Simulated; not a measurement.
# AlH3: the cost of one run

Computed with an electronic-structure code (DFT PBE, scalar-relativistic, plane waves, PAW, unless a step's input says otherwise).

### 1 Starting point

It takes space group I4_1/amd (No. 141, tetragonal). Conventional cell: a = 6.425 Å, b = 6.425 Å, c = 3.507 Å, α = 90.00°, β = 90.00°, γ = 90.00°. Al (site symmetry -4m2) is surrounded by 6 H at 1.67 to 1.75 Å. Around H (site symmetry -4m2) lie 2 Al at 1.75 Å. H (site symmetry 2/m) has 2 Al at 1.67 Å as nearest neighbours.

Structure file:

```xyz
8
Lattice="-3.2126 3.2126 1.7537 3.2126 -3.2126 1.7537 3.2126 3.2126 -1.7537" Properties=species:S:1:pos:R:3 pbc="T T T"
Al    0.0000    0.0000    0.0000
Al    0.0000    3.2126    0.8769
H     0.0000    0.0000    1.7537
H     1.6063    3.2126    1.3153
H    -1.6063    3.2126    1.3153
H     0.0000    4.8189    0.4384
H     0.0000    1.6063    0.4384
H     3.2126    0.0000    0.8769
```

Recipe of the guess: 6-connected net, bridging atoms on its edges (I4_1/amd, No. 141). Lengths come from tabulated atomic sizes and are only a guess.

### 2 The guess as it stands, on a coarse mesh

input.yaml

```yaml
crystal:
  lattice:
    - [-3.2126172, 3.2126172, 1.75373057]
    - [3.2126172, -3.2126172, 1.75373057]
    - [3.2126172, 3.2126172, -1.75373057]
  atoms:
    - { symbol: Al, position: [0.0, 0.0, 0.0] }
    - { symbol: Al, position: [0.75, 0.25, 0.5] }
    - { symbol: H, position: [0.5, 0.5, 0.0] }
    - { symbol: H, position: [0.875, 0.625, 0.75] }
    - { symbol: H, position: [0.875, 0.125, 0.25] }
    - { symbol: H, position: [0.875, 0.125, 0.75] }
    - { symbol: H, position: [0.375, 0.125, 0.25] }
    - { symbol: H, position: [0.25, 0.75, 0.5] }
basis:
  ecutwfc: 420
kpoints:
  mp_grid: { grid: [6, 6, 6] }
hamiltonian:
  xc: pbe
scf:
  occupations: { method: gaussian, width: 0.1 }
  lower_state_search: "off"
output:
  forces: true
  stress: true
  eigenvalues: true
```

The run is started by

```
dft run input.yaml --threads 1 --pin off --max-ram 2048MiB --backend cpu --events-out ev --progress --plain --runs-dir out
```

What time and memory should one allow on 1 thread of Arm Neoverse V2, shared host?

About 1.5 s, with a peak of 0.32 GiB.
